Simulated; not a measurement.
Structure: Ga2AsN as one 4-atom ordering (R3m) on the zincblende lattice, at its r2SCAN minimum. The symmetry is R3m (No. 160, trigonal); a = 3.593 Å, c = 17.950 Å in the conventional setting, 16.72 Å³ an atom. N is surrounded by 4 Ga at 1.95–2.14 Å; As is surrounded by 4 Ga at 2.33–2.44 Å; Ga is surrounded by 3 N at 2.14 Å and 1 As at 2.44 Å; Ga is surrounded by 1 N at 1.95 Å and 3 As at 2.33 Å.

```
N As Ga
1.0
     1.79643    1.03717    5.98328
    -1.79643    1.03717    5.98328
     0.00000   -2.07434    5.98328
N As Ga
1 1 2
Cartesian
  0.0000 0.0000 0.0154
  0.0000 0.0000 9.0099
  0.0000 0.0000 11.4490
  0.0000 0.0000 1.9630
```

The questions ask for values computed with an electronic-structure code on this geometry. Values at 0 K without nuclear motion; no magnetic order is allowed, and the phase may be a hypothetical one.

(1) Is there a gap with PBE, and of what kind?

(2) Estimate the gap with PBE+SOC on 8×8×8.

(3) Estimate the gap with r2SCAN on 8×8×8.

(4) What do these levels agree on?

Results:

(1) PBE gives no gap: the lowest nominally empty band dips 0.52 eV below the top of the last filled one (its bottom at L–Γ (0.70 of the way from L), the top at Γ), so the cell is a metal or semimetal at this level.

(2) PBE+SOC gives no gap: the lowest nominally empty band dips 0.39 eV below the top of the last filled one (its bottom at L–Γ (0.70 of the way from L), the top at Γ), so the cell is a metal or semimetal at this level.

(3) With r2SCAN the bands overlap by 0.46 eV (counted from 1, band 23 peaks at Γ and band 24 bottoms out at L–Γ (0.75 of the way from L)): no gap.

(4) No level opens a gap, but no hybrid is among them, and semilocal functionals can close a real gap.

Only the levels marked +SOC include spin-orbit coupling.

Run times: 5 timed runs behind this (inputs of 4 atoms) needed 5.8 to 46 s of wall time each (median 30 s), on 2 threads (processor not recorded). Of these: PBE band structure, 5.8 s; r2SCAN single point, 12 s; PBE relaxation, 44 s; r2SCAN relaxation, 46 s. This isn't a like-for-like benchmark. The program was a development build.
